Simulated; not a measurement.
**Trial structures of Zn2CdSe3: starts and ends**

Level of theory: DFT PBE, scalar-relativistic, plane waves, PAW. Settings: cutoff 420 eV, Γ-centred meshes spaced at most about 0.3 Å⁻¹, and about 0.25 Å⁻¹ or finer for metals (2π included), Gaussian smearing. No spin polarisation in the final relaxations.

Each guess was relaxed in cell and atoms at zero pressure, within the symmetry of its start. All energies are static (0 K, no zero-point motion). Coordination counts Se atoms around Cd and Zn (those within 1.25 times the shortest such distance or 1.15 times the sum of covalent radii, 1.27 where that leaves under three; a plus sign parts nearer from farther groups; the shortest distance is added where it exceeds 1.18 times the sum of covalent radii).

| guess | made from | start group | V start (Å³/atom) | end group | V end (Å³/atom) | coordination at the end | gap on mesh (eV) | E over the lowest end (meV/atom) |
| --- | --- | --- | --- | --- | --- | --- | --- | --- |
| 1 | Li2PrO3 type | Cmmm | 21.6 | Cmmm | 23.3 | Zn 1+4, Cd 6 | 0 | 0 |
| 2 | random cell | I4/mmm | 24.1 | I4/mmm | 25.7 | Zn 2, Cd 2 | 0 | 693 |
| 3 | NdB2Ir3 type | P6/mmm | 21.9 | P6/mmm | 25.0 | Zn 6, Cd 12 from 4.1 Å | 0 | 427 |
| 4 | LaAl2Ag3 type | Cmmm | 22.5 | Cmmm | 24.9 | Zn 4, Cd 2 | 0 | 328 |
| 5 | random cell | P6/mmm | 24.7 | ? | ? | ? | ? | ? |

Guess 5 as it starts:

```yaml
crystal:
  lattice:
    - [4.39355, 0.00000, 0.00000]
    - [-2.19677, 3.80492, 0.00000]
    - [0.00000, 0.00000, 8.85641]
  atoms:
    - { symbol: Zn, position: [0.33333, 0.66667, 0.50000] }
    - { symbol: Zn, position: [0.66667, 0.33333, 0.50000] }
    - { symbol: Cd, position: [0.00000, 0.00000, 0.50000] }
    - { symbol: Se, position: [0.00000, 0.00000, 0.76866] }
    - { symbol: Se, position: [0.00000, 0.00000, 0.23134] }
    - { symbol: Se, position: [0.00000, 0.00000, 0.00000] }
```

Question: Fill in the missing row: what does this guess relax into, and where does it rank?

Answer: It ends in space group P6/mmm (No. 191), with a = 4.688 Å, c = 10.262 Å, 32.6 Å³/atom and no gap. It lies 0.78 eV/atom over the lowest end, above guess 2 and so the highest of the set. Counting Se atoms around Cd and Zn, this end has Zn 6 from 3.9 Å, Cd 2 and the lowest (guess 1) has Zn 1+4, Cd 6. This end holds Se–Se units of three or more atoms (shortest 2.38 Å); in the lowest (guess 1) the shortest Se–Se distance is 3.62 Å.

```cif
data_structure
_symmetry_space_group_name_H-M 'P6/mmm'
_symmetry_Int_Tables_number 191
_cell_length_a 4.6880
_cell_length_b 4.6880
_cell_length_c 10.2623
_cell_angle_alpha 90.000
_cell_angle_beta 90.000
_cell_angle_gamma 120.000
_cell_volume 195.32
loop_
_atom_site_label
_atom_site_type_symbol
_atom_site_symmetry_multiplicity
_atom_site_Wyckoff_symbol
_atom_site_fract_x
_atom_site_fract_y
_atom_site_fract_z
_atom_site_occupancy
Zn1 Zn 2 d 0.33333 0.66667 0.50000 1
Cd1 Cd 1 b 0.00000 0.00000 0.50000 1
Se1 Se 2 e 0.00000 0.00000 0.76817 1
Se2 Se 1 a 0.00000 0.00000 0.00000 1
```

The zero of energy is the elements' standard structures at the same level; no fitted shifts are applied.

Question: Is the lowest end bound against the elements?

Answer: Yes: its formation energy is −0.41 eV/atom. It lies below the elements, which doesn't yet make it stable against other compounds or structures.

The zero gap of Cmmm at 23.3 Å³/atom may come from the functional, which often closes small gaps. A magnetic state wasn't ruled out in cells without spin, among them I4/mmm, P6/mmm at 32.6 Å³/atom. The reference form of Se is held partly by dispersion forces, which this level lacks. Cells relaxed within their symmetry can be saddle points. A lower structure may well exist outside this small set. Some candidate types were left out of the draw beforehand, so a known form may be missing.

Cost: 5 of the runs behind this (PBE cell relaxation; inputs of 6 atoms) took 2.4 to 6.4 min of wall time each (median 3.6 min), on one thread of Arm Neoverse V1. Launch command: `dft run input.yaml --threads 1 --pin off --max-ram 2560MiB --backend cpu --events-out ev --progress --plain --runs-dir out`. The hosts were shared with other jobs. The program was a development build.
